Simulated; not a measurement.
Ca2TeS, ordered on the rocksalt lattice (P4/mmm) with 4 atoms a cell, relaxed with r2SCAN: 8 runs in a PAW code, each a construction of maximally localised Wannier functions. It is tetragonal, P4/mmm (No. 123); conventional cell a = 4.297 Å, c = 6.077 Å, 28.06 Å³ an atom. S is surrounded by 6 Ca at 3.04 Å; Ca is surrounded by 2 S at 3.04 Å and 4 Te at 3.04 Å; Te is surrounded by 6 Ca at 3.04 Å; Ca is surrounded by 2 Te at 3.04 Å and 4 S at 3.04 Å. No spin polarisation. The prototype was imposed, so other structures may be more stable.

```xyz
4
Lattice="4.2973 0.0000 0.0000 0.0000 4.2973 0.0000 0.0000 0.0000 6.0769" Properties=species:S:1:pos:R:3 pbc="T T T"
S     0.0000    0.0000    0.0000
Ca    0.0000    0.0000    3.0385
Te    2.1487    2.1487    3.0385
Ca    2.1487    2.1487    0.0000
```

Windows count from the top of the filled bands; a dash means that no such window was set (without an outer window there is no disentanglement). Rows marked drawn have settings drawn at random (some not listed).

```json
{"functional": "PBE", "SCF mesh": "6×6×4", "trial orbitals": "S s, S p, Te s, Te p", "functions": "8", "mesh": "4×4×4", "window (eV)": "–", "frozen (eV)": "–", "settings": "chosen", "Ω total (Å²)": "15.53", "Ω invariant (Å²)": "12.93", "largest spread (Å²)": "2.22", "least projectability": "0.91", "interpolation miss of the model's filled bands (eV, to the nearest computed level)": "0.094"}
{"functional": "PBE", "SCF mesh": "6×6×4", "trial orbitals": "S s, S p, Te s, Te p", "functions": "8", "mesh": "4×4×2", "window (eV)": "–", "frozen (eV)": "–", "settings": "chosen", "Ω total (Å²)": "14.87", "Ω invariant (Å²)": "12.31", "largest spread (Å²)": "2.16", "least projectability": "0.91", "interpolation miss of the model's filled bands (eV, to the nearest computed level)": "0.165"}
{"functional": "PBE", "SCF mesh": "6×6×4", "trial orbitals": "S s, S p, Te s, Te p", "functions": "8", "mesh": "6×6×4", "window (eV)": "–", "frozen (eV)": "–", "settings": "chosen", "Ω total (Å²)": "16.07", "Ω invariant (Å²)": "13.45", "largest spread (Å²)": "2.31", "least projectability": "0.91", "interpolation miss of the model's filled bands (eV, to the nearest computed level)": "0.024"}
{"functional": "PBE", "SCF mesh": "6×6×4", "trial orbitals": "S p, Te p", "functions": "6", "mesh": "4×4×4", "window (eV)": "–", "frozen (eV)": "–", "settings": "chosen", "Ω total (Å²)": "15.25", "Ω invariant (Å²)": "15.16", "largest spread (Å²)": "2.93", "least projectability": "0.91", "interpolation miss of the model's filled bands (eV, to the nearest computed level)": "0.091"}
{"functional": "r2SCAN", "SCF mesh": "6×6×4", "trial orbitals": "S s, S p, Te s, Te p", "functions": "8", "mesh": "4×4×4", "window (eV)": "–", "frozen (eV)": "–", "settings": "chosen", "Ω total (Å²)": "15.01", "Ω invariant (Å²)": "12.40", "largest spread (Å²)": "2.15", "least projectability": "0.91", "interpolation miss of the model's filled bands (eV, to the nearest computed level)": "0.078"}
{"functional": "r2SCAN", "SCF mesh": "6×6×4", "trial orbitals": "S p, Te p", "functions": "6", "mesh": "4×4×4", "window (eV)": "–", "frozen (eV)": "–", "settings": "chosen", "Ω total (Å²)": "14.74", "Ω invariant (Å²)": "14.66", "largest spread (Å²)": "2.84", "least projectability": "0.91", "interpolation miss of the model's filled bands (eV, to the nearest computed level)": "0.076"}
{"functional": "HSE06", "SCF mesh": "4×4×4", "trial orbitals": "S s, S p, Te s, Te p", "functions": "8", "mesh": "4×4×4", "window (eV)": "–", "frozen (eV)": "–", "settings": "chosen", "Ω total (Å²)": "14.92", "Ω invariant (Å²)": "12.31", "largest spread (Å²)": "2.14", "least projectability": "0.92", "interpolation miss of the model's filled bands (eV, to the nearest computed level)": "–"}
{"functional": "PBE", "SCF mesh": "6×6×4", "trial orbitals": "S s, S p, Te s, Te p (loose tolerance)", "functions": "8", "mesh": "4×4×4", "window (eV)": "–", "frozen (eV)": "–", "settings": "drawn", "Ω total (Å²)": "15.53", "Ω invariant (Å²)": "12.93", "largest spread (Å²)": "2.22", "least projectability": "0.91", "interpolation miss of the model's filled bands (eV, to the nearest computed level)": "0.094"}
```

A dash in the last column means that the miss wasn't evaluated.

For S s, S p, Te s, Te p with PBE the spread goes 14.87 Å² (4×4×2), 15.53 Å² (4×4×4), 16.07 Å² (6×6×4): finite differences on a coarse mesh understate it.

Spin-orbit coupling is left out, which matters wherever the heavy atoms make up the band edges.

Run times: 8 timed runs behind this (inputs of 4 atoms) took 3.9 s to 2.2 min of wall time each (median 4.9 s), on 4 threads of Arm Neoverse V1. Launch command: `dft run input.yaml --threads 4 --pin off --max-ram 3686MiB --backend cpu --events-out ev --progress --plain --runs-dir out`. The hosts were shared with other jobs. The program was a development build.
